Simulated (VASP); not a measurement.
# ScAl₃: relaxation of the cell

ScAl₃, Pm-3m (no. 221), 4 atoms in the cell. PBE; PAW potentials Sc_sv_GW, Al_GW (PBE set).

What the run is for: choice of potentials; Relaxation passes: 2.

## Input

INCAR.step1:
```
GGA = PE
ISMEAR = 1
SIGMA = 0.1
LWAVE = F
LCHARG = F
NSW = 60
PREC = Accurate
LASPH = T
LREAL = F
ALGO = Normal
EDIFF = 1E-7
NELM = 120
GGA_COMPAT = F
IBRION = 2
ISIF = 3
EDIFFG = -0.005
NELMIN = 4
ENCUT = 570
```

INCAR.step3, as INCAR.step1 but for:
```
- NSW = 60
- IBRION = 2
- ISIF = 3
- EDIFFG = -0.005
- NELMIN = 4
+ ISIF = 2
```

KPOINTS:
```
k-points
0
Gamma
  8 8 8
```

POSCAR.step1:
```
ScAl3
1.0
    4.0878065700      0.0000000000      0.0000000000
    0.0000000000      4.0878065700      0.0000000000
    0.0000000000      0.0000000000      4.0878065700
Sc Al
1 3
Direct
    0.0000000000      0.0000000000      0.0000000000
    0.5000000000      0.5000000000      0.0000000000
    0.0000000000      0.5000000000      0.5000000000
    0.5000000000      0.0000000000      0.5000000000
```

Commands (each step's output is kept before the next begins):
```
cat potpaw_PBE.64/Sc_sv_GW/POTCAR potpaw_PBE.64/Al_GW/POTCAR > POTCAR
cp INCAR.step1 INCAR
cp POSCAR.step1 POSCAR
mpirun -np 1 vasp_std > vasp.out
cp CONTCAR POSCAR
mpirun -np 1 vasp_std > vasp.out
cp CONTCAR POSCAR
cp INCAR.step3 INCAR
mpirun -np 1 vasp_std > vasp.out
```

## Result

- Volume (A^3): 68.920
- Pressure left (GPa): 0.00
- Ionic steps: 4
- SCF steps in all: 63

Ionic steps, the passes one after another, each with its plane waves set up anew:

| Step | Energy (eV) | Volume (A^3/atom) | Pressure (GPa) | SCF steps |
|---|---|---|---|---|
| 1 | -21.76541 | 17.0770 | 0.79 | 15 |
| 2 | -21.76671 | 17.2860 | -0.27 | 10 |
| 3 | -21.76690 | 17.2301 | 0.00 | 8 |
| 4 | -21.76784 | 17.2301 | 0.00 | 15 |

The volume after each pass is 17.2301, 17.2301 A^3/atom.

VASP 6.6.1 took 78 s on 1 core (AMD EPYC 9R45 (Zen 5)), a shared host.
